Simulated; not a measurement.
# AlP under strain: Field gradients at the nuclei

The cell is a COD entry, relaxed with PBE at fixed cell and then changed (z compressed by 3 %, ions relaxed).

```yaml
crystal:
  lattice:
    - [0.00000, 2.71000, 2.62870]
    - [2.71000, 0.00000, 2.62870]
    - [2.71000, 2.71000, 0.00000]
  atoms:
    - { symbol: Al, position: [0.00000, 0.00000, 0.00000] }
    - { symbol: P, position: [0.25000, 0.25000, 0.25000] }
```

Atoms are numbered from 1 in the order listed; like atoms form one site, named after its first atom.

Computed with an electronic-structure code: DFT, PBE, plane waves and PAW, scalar-relativistic, 420 eV cutoff, Γ-centred 14×14×14 k-points, Fermi–Dirac smearing 0.02 eV.

C_Q = eQV_zz/h, which is 24.18 MHz for Q = 1 b and V_zz = 10²¹ V/m²; η = (V_xx − V_yy)/V_zz.

²⁷Al: I = 5/2, Q = 146.6 mb. Quadrupole moments are those of Pyykkö's year-2017 table.

```tsv
site	atoms (order as listed)	first shell	V_zz (10²¹ V/m²)	η	C_Q (MHz)
Al	1	4 P at 2.32 Å	0.27	0.00	0.958
P	2	4 Al at 2.32 Å	-0.34	0.00	–
```

An axis of threefold or higher order runs through Al and P, so V_zz lies along it and η is zero.

P has no stable isotope with a ground-state quadrupole moment in the table, so no C_Q is given.

At this changed cell the PBE pressure is 8 GPa.

The relaxation (1 step) took 15 s of wall time (15 s of CPU time) and 0.5 GiB at its peak, on 1 thread of Intel Xeon Platinum 8259CL CPU @ 2.50GHz (Skylake/Cascade Lake) (x86_64; 16 cores open to the job, memory cap 3.0 GiB, no GPU), a shared host with a load of 0.5 a core.
